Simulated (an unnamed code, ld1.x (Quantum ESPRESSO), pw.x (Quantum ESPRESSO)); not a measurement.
## Equation-of-state test of one TM potential (Ge (Z = 32))

germanium, norm-conserving Troullier–Martins (Kleinman–Bylander form), made with ld1.x (Quantum ESPRESSO) 7.5 (PBE, scalar-relativistic). Core [Ar] 3d10, reference 4s2 4p1.5 (charge +0.5). Waves: 4s (bound): rc 1.80 bohr; 4p (bound): rc 2.20 bohr; 4d channel at 0.25 Ry: rc 2.05 bohr. Local part: all-electron potential smoothed inside 1.55 bohr (lloc = -2). Core correction: none.

Crystal test: bcc Ge in pw.x 7.5, no spin, 14³ k-points, Fermi–Dirac smearing 0.01 Ry, cutoffs 50/200 Ry. The lattice is a test structure that the element need not adopt, and mesh and smearing are coarse.

pw.x input:

```
&control
  calculation='scf', prefix='x', pseudo_dir='./', outdir='./tmp', tstress=.true., disk_io='none'
/
&system
  ibrav=0, nat=1, ntyp=1, ecutwfc=50, ecutrho=200, nbnd=9,
  occupations='smearing', smearing='fd', degauss=0.01
/
&electrons
  conv_thr=1e-09, mixing_beta=0.4, electron_maxstep=70
/
ATOMIC_SPECIES
Ge 1.0 Ge.UPF
CELL_PARAMETERS angstrom
  -1.69153811 1.69153811 1.69153811
  1.69153811 -1.69153811 1.69153811
  1.69153811 1.69153811 -1.69153811
ATOMIC_POSITIONS crystal
Ge 0.0000 0.0000 0.0000
K_POINTS automatic
14 14 14 0 0 0
```

```bash
pw.x < Ge.scf.in > Ge.scf.out
```

**Question.** How does the run end?

**Answer.** It converges; the pressure is -1.77 GPa against -0.33 GPa from all-electron LAPW. This is a poor potential for the solid. The log shows:

```
     unit-cell volume          =     130.6478 (a.u.)^3
     number of electrons       =         4.00
     number of Kohn-Sham states=            9
     kinetic-energy cutoff     =      50.0000  Ry
     charge density cutoff     =     200.0000  Ry
     scf convergence threshold =      1.0E-09
     Exchange-correlation= PBE
     number of k points=   104  Fermi-Dirac smearing, width (Ry)=  0.0100
     iteration #  1     ecut=    50.00 Ry     beta= 0.40
     total energy              =      -7.85917656 Ry
     estimated scf accuracy    <       0.01397951 Ry
     iteration #  2     ecut=    50.00 Ry     beta= 0.40
     total energy              =      -7.85797935 Ry
     estimated scf accuracy    <       0.00427595 Ry
     iteration #  3     ecut=    50.00 Ry     beta= 0.40
     total energy              =      -7.85814081 Ry
     estimated scf accuracy    <       0.00000259 Ry
     iteration #  4     ecut=    50.00 Ry     beta= 0.40
     c_bands:  1 eigenvalues not converged
     c_bands:  1 eigenvalues not converged
     total energy              =      -7.85814248 Ry
     estimated scf accuracy    <       0.00000011 Ry
     iteration #  5     ecut=    50.00 Ry     beta= 0.40
     total energy              =      -7.85814249 Ry
     estimated scf accuracy    <          1.2E-09 Ry
     iteration #  6     ecut=    50.00 Ry     beta= 0.40
     the Fermi energy is     7.4938 ev
!    total energy              =      -7.85814249 Ry
     estimated scf accuracy    <          1.7E-10 Ry
     smearing contrib. (-TS)   =      -0.00193832 Ry
     The total energy is F=E-TS. E is the sum of the following terms:
     one-electron contribution =       3.44526065 Ry
     hartree contribution      =       0.08497454 Ry
     xc contribution           =      -2.27851844 Ry
     ewald contribution        =      -9.10792093 Ry
     convergence has been achieved in   6 iterations
          total   stress  (Ry/bohr**3)                   (kbar)     P=      -17.69
     Message from routine punch:
     Nothing written, as per user request (disk_io='none')
```

Run time: one of the runs behind this needed 1.5 s on one thread of Arm Neoverse V1. The host was shared, so the time is rough.
